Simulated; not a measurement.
**Ga, bcc: geometry optimisation**

These are results of DFT, PBEsol, plane waves (420 eV) with PAW, scalar-relativistic, not measurements. The PAW files were generated under PBE, with cores re-solved for the functional.

k-point mesh 13×13×13, Fermi-Dirac smearing 0.1 eV, no spin polarisation. Cell and atoms relax.

Starting structure:

```yaml
crystal:
  lattice:
    - [-1.6983540166, 1.6983540166, 1.6983540166]
    - [1.6983540166, -1.6983540166, 1.6983540166]
    - [1.6983540166, 1.6983540166, -1.6983540166]
  atoms:
    - { symbol: Ga, position: [0.0, 0.0, 0.0] }
hamiltonian:
  xc: pbesol
  pseudopotentials:
    kind: paw
    paw:
      Ga: "pseudopotentials/Ga.paw"
basis:
  ecutwfc: 420
  fft_grid_basis: typed
kpoints:
  mp_grid: { grid: [13, 13, 13], shift: [0, 0, 0] }
magnetization:
  spin_polarized: false
scf:
  occupations: { method: fermi_dirac, width: 0.1 }
relax:
  max_steps: 60
  f_tol: 0.01
  cell: {}
```

Q: What cell does the relaxation end in?

A: Im-3m with a = 3.301 Å; 17.98 Å³ per atom against 19.59 at the start (-8.2 %).

Q: How much energy does the relaxation gain?

A: 22.9 meV per atom.

Path of the relaxation (the plane waves are chosen anew near the end, which can shift the energy a little):

| step | E − E(final) (meV/atom) | V (Å³/atom) | P (GPa) | max force (eV/Å) |
| --- | --- | --- | --- | --- |
| 0 | 22.94 | 19.595 | -4.19 | 0.000 |
| 1 | -0.42 | 18.003 | -0.06 | 0.000 |
| 2 | -0.43 | 17.982 | 0.01 | 0.000 |
| 3 | 0.00 | 17.982 | 0.01 | 0.000 |

Cost: the PBEsol relaxation behind this needed 2.8 s of wall time on 2 threads (processor not recorded). The program was a development build.
